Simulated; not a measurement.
## Is this BeZn2Te3 structure a true minimum?

It was reached by relaxing an invented guess, and it needn't be the stable form of this composition.

Computed with an electronic-structure code, DFT PBE, scalar-relativistic, plane waves, PAW. Cutoff 420 eV; k points 6×6×4 on the computed 6-atom cell (Γ-centred); Gaussian smearing, width 0.02 eV; no spin polarisation.

The cell below (6 atoms, space group P3m1 (No. 156)) is relaxed within its symmetry.

```xyz
6
Lattice="4.2508 0.0000 0.0000 -2.1254 3.6813 0.0000 0.0000 0.0000 10.4336" Properties=species:S:1:pos:R:3 pbc="T T T"
Be    0.0000    2.4542    6.9613
Zn    0.0000    0.0000   10.3720
Zn    2.1254    1.2271    3.5611
Te    0.0000    2.4542    9.4082
Te    2.1254    1.2271    6.2289
Te    0.0000    0.0000    2.5945
```

For the test a repeat of it with 12 atoms (edges 4.25, 7.36, 10.43 Å) was strained at random (σ = 1.5 % a component), the atoms were moved at random (σ = 0.05 Å), and all was relaxed again on a coarse 4×2×2 mesh (in the run’s order of axes) with 0.10 eV smearing, with no symmetry imposed.

These runs have no spin–orbit coupling, which can matter for Te.

Question: Is the structure stable against such a distortion?

Answer: It returns, within 1 meV/atom of the unmoved cell on that mesh and with the same symmetry when read at 0.1 Å (Cm at 0.01 Å, so small strains and shifts remain). No instability shows in this cell; modes of other wave vectors, which need another repeat, aren't tested.

Wall-clock times, where recorded: PBE single point (12 atoms), 12 s; PBE cell relaxation (2 runs, 6 to 12 atoms), 34 to 72 s each. They ran on one thread of Intel Xeon 6975P-C (Granite Rapids). Launch command: `dft run input.yaml --threads 1 --pin off --max-ram 2560MiB --backend cpu --events-out ev --progress --plain --runs-dir out`. The times give a sense of scale, and aren't a controlled comparison. The hosts were shared, and the program was a development build.
